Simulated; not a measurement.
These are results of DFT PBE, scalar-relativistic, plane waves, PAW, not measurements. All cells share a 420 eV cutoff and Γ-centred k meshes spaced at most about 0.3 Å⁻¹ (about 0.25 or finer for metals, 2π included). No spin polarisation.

Energies over the elements count from the elements' standard structures at the same level, with no fitted energy shifts.

All energies are static (0 K, no zero-point motion). Only the structures computed here compete, so a lower one can exist. The reference form of As is held partly by dispersion forces, which this level lacks.

A search for ScAs5 gave 4 distinct relaxed structures. Coordination counts As atoms around Sc (those within 1.25 times the shortest such distance or 1.15 times the sum of covalent radii, 1.27 where that leaves under three; a plus sign parts nearer from farther groups). Cells relaxed within their symmetry can be saddle points.

Question: What is the best candidate for ScAs5?

Answer: The one with space group P-6m2 (No. 187), reached from: MgHg5 type (P-6m2). It has a = 3.743 Å, c = 10.477 Å, 21.2 Å³/atom, no gap on the mesh. Sc has 6 As at 2.76 Å; As on a site of symmetry 3m is surrounded by 6 As at 2.77–2.80 Å; As on a site of symmetry -6m2 is surrounded by 6 As at 2.80 Å; around As on a second site of symmetry 3m lie 3 Sc at 2.76 Å and 3 As at 2.77 Å. Its energy over the elements is −0.07 eV/atom. Whether it is stable depends on the other phases of the system, which aren't compared here. An observed structure of this formula, if there is one, may be missing.

```xyz
6
Lattice="3.7432 0.0000 0.0000 -1.8716 3.2417 0.0000 0.0000 0.0000 10.4766" Properties=species:S:1:pos:R:3 pbc="T T T"
Sc    1.8716    1.0806    5.2383
As    1.8716    1.0806    8.6915
As    0.0000    0.0000    0.0000
As    1.8716    1.0806    1.7852
As    0.0000    0.0000    3.5257
As    0.0000    0.0000    6.9509
```

Question: How much higher is the P6/mmm structure with 21.2 Å³/atom and coordination Sc 6+12 (reached from: TbCu5 type (P6/mmm))?

Answer: 269 meV/atom. It has the CaCu5 type. It has no gap on its mesh.

Question: How much higher is the F-43m structure with 19.9 Å³/atom and coordination Sc 16 (reached from: HfNi5 type (F-43m))?

Answer: 182 meV/atom. It has no gap on its mesh.
